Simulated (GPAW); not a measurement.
Set up this calculation in GPAW 26.7.0, as an ASE script.

```
Task                : single point
Functional          : PBE
Potentials or basis : GPAW PAW data sets (gpaw-data 1.2.1)
Cutoff              : 650 eV
Basis               : pw
k mesh              : 8 × 8 × 8
Occupations         : fermi-dirac, width 0.05 eV
Spin                : no spin polarisation
Maxiter             : 120
Convergence         : default
```

The structure of CuO lies in POSCAR:

```
CuO
1.0
    0.0000000000      2.3272527300      2.3272527300
    2.3272527300      0.0000000000      2.3272527300
    2.3272527300      2.3272527300      0.0000000000
Cu O
1 1
Direct
    0.0000000000      0.0000000000      0.0000000000
    0.2500000000      0.2500000000      0.2500000000
```

Measurements of this composition are mostly on another form, of space group No. 15.

These files were run (other wordings do the same):

run.py

```python
from ase.dft.bandgap import bandgap
from ase.io import read, write
from ase.units import GPa
from gpaw import GPAW, PW

atoms = read('POSCAR')

calc = GPAW(mode=PW(650),
            xc='PBE',
            kpts={'size': (8, 8, 8), 'gamma': True},
            occupations={'name': 'fermi-dirac', 'width': 0.05},
            nbands=19,
            maxiter=120,
            txt='gpaw.txt')
atoms.calc = calc
energy = atoms.get_potential_energy()
forces = atoms.get_forces()
stress = atoms.get_stress()
calc.write('gs.gpw')
write('result.traj', atoms)
print(f'Energy: {energy:.6f} eV')
print('Forces (eV/A):')
print(forces.round(4))
print('Stress (GPa):', (stress / GPa).round(3))
print('Fermi level:', round(calc.get_fermi_level(), 4), 'eV')
print(f'Gap: {bandgap(calc)[0]:.4f} eV, direct: {bandgap(calc, direct=True)[0]:.4f} eV')
```

Potentials or basis: GPAW PAW data sets (gpaw-data 1.2.1), pw.

Launch:

```sh
$ OMP_NUM_THREADS=1 python run.py
```

Results of the run:

```yaml
Pressure: -10.2 GPa
Band_gap_on_the_k_mesh: none (metal or under the smearing width)
```

Caveat: with this Cu data set, volumes or pressures lay over 1.5 % or 2 GPa off other programs in two to four cells of ten; the cutoff is short for stress and forces, so pressures can be off by a GPa or more; an odd number of electrons without spin polarisation forces a metal; a magnetic or distorted state may lie lower; the run has no spin polarisation; semilocal functionals often make such compounds metallic where correlation or magnetic order opens a gap, which also shifts bond lengths.

Wall time 11 s on 1 thread of Arm Neoverse V1, on a shared host, peak memory 0.14 GiB.
